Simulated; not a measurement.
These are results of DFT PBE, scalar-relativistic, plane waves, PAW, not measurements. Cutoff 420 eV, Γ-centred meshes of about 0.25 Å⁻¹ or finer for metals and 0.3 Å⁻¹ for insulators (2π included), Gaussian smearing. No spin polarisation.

These relaxed cells of Be2CdTe3 all derive from the zinc-blende structure, more or less distorted, and differ in how Be and Cd are arranged on its sites.

Cell 1.

Space group P3m1 (No. 156). a = 4.201 Å, b = 4.201 Å, c = 10.539 Å, α = 90.00°, β = 90.00°, γ = 120.00°
```tsv
atom	site	symmetry	x	y	z
Be	1c	3m.	0.6667	0.3333	0.6525
Be	1b	3m.	0.3333	0.6667	0.3482
Cd	1a	3m.	0.0000	0.0000	0.0095
Te	1c	3m.	0.6667	0.3333	0.8828
Te	1a	3m.	0.0000	0.0000	0.2766
Te	1b	3m.	0.3333	0.6667	0.5805
```

Cell 2.

Space group Imm2 (No. 44). a = 4.170 Å, b = 12.617 Å, c = 6.046 Å, α = 90.00°, β = 90.00°, γ = 90.00°
| atom | site | symmetry | x | y | z |
| --- | --- | --- | --- | --- | --- |
| Be | 4d | m.. | 0.5000 | 0.1712 | 0.4996 |
| Cd | 2a | mm2 | 0.0000 | 0.0000 | 0.9932 |
| Te | 4d | m.. | 0.0000 | 0.1848 | 0.7249 |
| Te | 2b | mm2 | 0.5000 | 0.0000 | 0.3077 |

Cell 3.

Space group I-4m2 (No. 119). a = 4.172 Å, b = 4.172 Å, c = 18.430 Å, α = 90.00°, β = 90.00°, γ = 90.00°
```
atom  site  symmetry       x       y       z
  Be    4e      2mm. 0.5000  0.5000  0.1752
  Cd    2a      -4m2  0.0000  0.0000  0.0000
  Te    4f      2mm. 0.5000  0.0000  0.3974
  Te    2c      -4m2  0.0000  0.5000  0.2500
```

Question: Rank the orderings by energy per atom.

Answer: Cell 2 (Imm2) is lowest; cell 3 (I-4m2) lies 20 meV/atom higher and cell 1 (P3m1) lies 53 meV/atom higher. Cell 2, 26.5 Å³/atom, gap 1.76 eV on its mesh: Be has 4 Te at 2.45–2.50 Å; Cd is surrounded by 4 Te at 2.82–2.84 Å; around Te on a site of symmetry m lie 3 Be at 2.46–2.50 Å and 1 Cd at 2.84 Å; Te on a site of symmetry mm2 is surrounded by 2 Be at 2.45 Å and 2 Cd at 2.82 Å. Cell 3, 26.7 Å³/atom, gap 1.81 eV on its mesh: around Be lie 4 Te at 2.48–2.50 Å; Cd has 4 Te at 2.82 Å; Te on a site of symmetry 2mm is surrounded by 2 Be at 2.48 Å and 2 Cd at 2.82 Å; around Te on a site of symmetry -4m2 lie 4 Be at 2.50 Å. Cell 1, 26.8 Å³/atom, gap 1.52 eV on its mesh: around Be on its first site lie 4 Te at 2.43–2.54 Å; Be on its second site has 4 Te at 2.45–2.54 Å; around Cd lie 4 Te at 2.77–2.82 Å; Te on its first site is surrounded by 1 Be at 2.43 Å and 3 Cd at 2.77 Å; 2 more sites not described. Another cell of the search lies lower still, by 10 meV/atom.

These runs have no spin–orbit coupling, which can matter for Te. Kohn–Sham gaps at this level usually fall short of measured ones. The missing spin–orbit coupling can work the other way here. Cells relaxed within their symmetry can be saddle points. Other orderings may lie lower. Some candidate types were left out of the draw beforehand, so a known form may be missing.

Run times: 4 of the runs behind this (PBE cell relaxation; inputs of 6 to 12 atoms) took 77 s to 5.3 min of wall time each, on one thread of Arm Neoverse V2. Launch command: `dft run input.yaml --threads 1 --pin off --max-ram 2560MiB --backend cpu --events-out ev --progress --plain --runs-dir out`. The hosts were shared with other jobs. The program was a development build.
